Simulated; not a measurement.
This run works on a generated trial structure, not on a known crystal.

Input and command of a plane-wave DFT calculation:

```yaml
crystal:
  lattice:
    - [0.0, 3.1157855953, 3.1157855953]
    - [3.1157855953, 0.0, 3.1157855953]
    - [3.1157855953, 3.1157855953, 0.0]
  atoms:
    - { symbol: Tb, position: [0.25, 0.25, 0.25] }
    - { symbol: Cl, position: [0.0, 0.0, 0.0] }
basis:
  ecutwfc: 690
kpoints:
  mp_grid: { grid: [16, 16, 16] }
hamiltonian:
  xc: pbe
  pseudopotentials:
    kind: paw
    paw: { Tb: "pseudopotentials/pbe/nc/lanthanide_3plus/Tb.nc.paw" }
scf:
  occupations: { method: gaussian, width: 0.1 }
output:
  forces: true
  stress: true
  eigenvalues: true
relax:
  adjacent_minimum: "off"
  f_tol: 0.01
  max_steps: 80
  cell: { stress_tol: 0.05 }
```

```bash
dft run input.yaml --threads 1 --pin off --max-ram 2560MiB --backend cpu --events-out ev --progress --plain --runs-dir out
```

Processor: Intel(R) Xeon(R) Processor @ 2.50GHz (Skylake/Cascade Lake), 1 thread, on a host shared with other jobs.

Question: How long does it run, and how much memory does it take?

Answer: About 3 min, peak memory 0.6 GiB. It solves 13 bands at 145 k points (after reduction by symmetry) with about 2445 plane waves (on the last cell), in 19 SCF iterations over 3 ionic steps.

With its 4f electrons in the core of a norm-conserving potential, the lanthanide is trivalent by construction, without f bands, f moments or other valences.
